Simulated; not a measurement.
Ionic part of the dielectric constant of GaN, mode by mode

Method: DFT LDA, scalar-relativistic, plane waves, PAW. Plane waves to 420 eV; Γ-centred k mesh 8×8×8; fixed occupations. No spin polarisation. Phonons by linear response, acoustic sum rule imposed.

It takes space group F-43m (No. 216, cubic). Conventional cell: a = 4.455 Å, b = 4.455 Å, c = 4.455 Å, α = 90.00°, β = 90.00°, γ = 90.00°. Around Ga (site symmetry -43m) lie 4 N at 1.93 Å. N (site symmetry -43m) is surrounded by 4 Ga at 1.93 Å.

The cell is the ideal cubic zincblende prototype; this isn't the usual structure of the compound. The run warned that the force constants aren't converged on this k mesh, so the frequencies and all that is formed from them are rough.

The primitive cell has V = 22.10 Å³ and ε∞,yy = 5.765. Each polar mode adds Δε = (4.92064×10⁷/V)·S/ν² along y, with S its oscillator strength in e²/amu, ν in cm⁻¹ and V in Å³.

Problem. From these modes, find each Δε and ε0,yy.
```
ν (cm⁻¹) S_yy (e²/amu)
   553.1         0.5945
```

Solution.
```tsv
ν (cm⁻¹)	Δε
553.1	4.33
```

The sum is 4.327, so ε0,yy = 10.09; the run's tensor has 10.09.

Problem. Where do the longitudinal modes lie for a wave vector along y?

Solution. At 732 cm⁻¹. The Lyddane–Sachs–Teller product Π(ν_LO/ν_TO)² = 1.75 matches ε0/ε∞ = 1.75.

Cost: 1 run of about 0.5 core-minutes, on Oxide Virtual Turin-like Processor (Zen 5) (shared hosts).

The lattice supplies 4.33 of the static dielectric constant of 10.09, somewhat less than the electronic part of 5.765. All of it comes from the one polar optical mode of the zincblende cell, in which the Ga and N sublattices move against each other. The electronegativity difference makes the bond strongly polar, so this motion carries a large dipole. The stiff, short bonds limit the ionic response. The light nitrogen helps to keep the frequency high, but the masses cancel out of the static response. The same dipole sets up the macroscopic field that lifts the longitudinal mode well above the transverse one, while the electrons screen that field.

The electronic constant is higher than the one usually accepted for GaN, probably because LDA makes the gap too small and the electrons too polarisable. This excess also weakens the longitudinal–transverse splitting. The Lyddane–Sachs–Teller agreement shows that the mode sum is internally consistent, but it is no independent test of the frequencies or the dielectric constants. The isotropic response found here can't give the dielectric anisotropy of wurtzite GaN.
